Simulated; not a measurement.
## ScPt3: the change of energy above given cell and pressure with volume ratio

Plane-wave density functional theory, PAW datasets, Gaussian smearing 0.05 eV: equation of state, the given cell scaled in volume with shape and atoms relaxed at each volume. The results are calculated, by an electronic-structure code.

The cell before it is scaled or strained (space group Pm-3m, No. 221):
```
CELL_PARAMETERS angstrom
4.00640 0.00000 0.00000
0.00000 4.00640 0.00000
0.00000 0.00000 4.00640
ATOMIC_POSITIONS crystal
Sc 0.00000 0.00000 0.00000
Pt 0.00000 0.50000 0.50000
Pt 0.50000 0.50000 0.00000
Pt 0.50000 0.00000 0.50000
```

Settings of every row: paw set soft_2; functional PBE; spin treatment none; moment partition spheres; spin axis none; wave cutoff 420 eV; k mesh 8x8x8; symmetry use detected.

Atom hubbard u: 0 on all atoms.

Limits: no spin-orbit coupling, which can matter with elements this heavy.

| row | volume ratio | V (Å³/atom) | energy above given cell (meV per atom) | pressure (GPa) |
| --- | --- | --- | --- | --- |
| 1 | 0.945 | 15.193 | 33.16 | 12.767 |
| 2 | 0.96 | 15.434 | 17 | 8.845 |
| 3 | 0.98 | 15.756 | 4.09 | 4.149 |
| 4 | 1 | 16.077 | 0 | -0.013 |
| 5 | 1.02 | 16.399 | ? | ? |
| 6 | 1.04 | 16.72 | 14.49 | -7 |
| 7 | 1.07 | 17.202 | 42.09 | -11.248 |
| 8 | 1.1 | 17.685 | 81.42 | -14.79 |

Question: what energy above given cell and pressure should row 5 give?

Worked fit of energy above given cell. Take u = (V_r/V)^(2/3) − 1 with V_r = 16.077 Å³ an atom, which is twice the finite (Eulerian) strain; such expansions in the strain, on which the Birch-Murnaghan equation of state is built, carry the rest volume and the bulk modulus. The shown rows have u = 0.03842, 0.02758, 0.01354, 0, -0.02581, -0.04409, -0.06157. Least squares give energy above given cell = −0.006 + 0.86 × u + 22079.7 × u² + 9490 × u³ meV per atom; a parabola predicts inner rows, each left out in turn, worse (root mean square 0.34 against 0.037 meV per atom). The rows lie off it by 0.00, -0.01, 0.01, 0.01, -0.03, 0.03, -0.01. Its lowest point lies at u = -0.0000, or V = 16.08 Å³ an atom, and the curvature there gives the bulk modulus with shape and atoms relaxed, B = (4/9)(1 + u)² E″(u)/V = 196 GPa. The withheld row has u = -0.01313, so the fit gives −0.006 + 0.86 × (-0.01313) + 22079.7 × (-0.01313)² + 9490 × (-0.01313)³ = 3.77 meV per atom.

The calculation gave 3.75 meV per atom. The fit lies 0.02 meV per atom (0.025 % of the column's range) above it; its largest miss of a shown row is 0.03 meV per atom.

Worked fit of pressure. Take u = (V_r/V)^(2/3) − 1 with V_r = 16.077 Å³ an atom, which is twice the finite (Eulerian) strain; such expansions in the strain, on which the Birch-Murnaghan equation of state is built, carry the rest volume and the bulk modulus. The shown rows have u = 0.03842, 0.02758, 0.01354, 0, -0.02581, -0.04409, -0.06157. Least squares give pressure = −0.0162 + 294.505 × u + 951.15 × u² + 1065.3 × u³ GPa; a parabola predicts inner rows, each left out in turn, worse (root mean square 0.038 against 0.0072 GPa). The rows lie off it by 0.004, -0.007, 0.001, 0.003, 0.002, -0.005, 0.002 (root mean square 0.0039 GPa). The pressure vanishes at u = 0.0001, or V = 16.08 Å³ an atom, and there the bulk modulus with shape and atoms relaxed is B = −V dP/dV = (2/3)(1 + u) dP/du = 196 GPa. The withheld row has u = -0.01313, so the fit gives −0.0162 + 294.505 × (-0.01313) + 951.15 × (-0.01313)² + 1065.3 × (-0.01313)³ = -3.721 GPa.

The calculation gave -3.712 GPa. The fit lies 0.009 GPa (0.033 % of the column's range) below it; its largest miss of a shown row is 0.007 GPa.

Run times: 8 of the runs behind this (PBE single point; inputs of 4 atoms) took 2.1 to 22 s of wall time each (median 2.1 s), on 2 threads of Arm Neoverse V1. Launch command: `dft run input.yaml --threads 2 --pin off --max-ram 2662MiB --backend cpu --events-out ev --progress --plain --runs-dir out`. The hosts were shared, and the program was a development build.
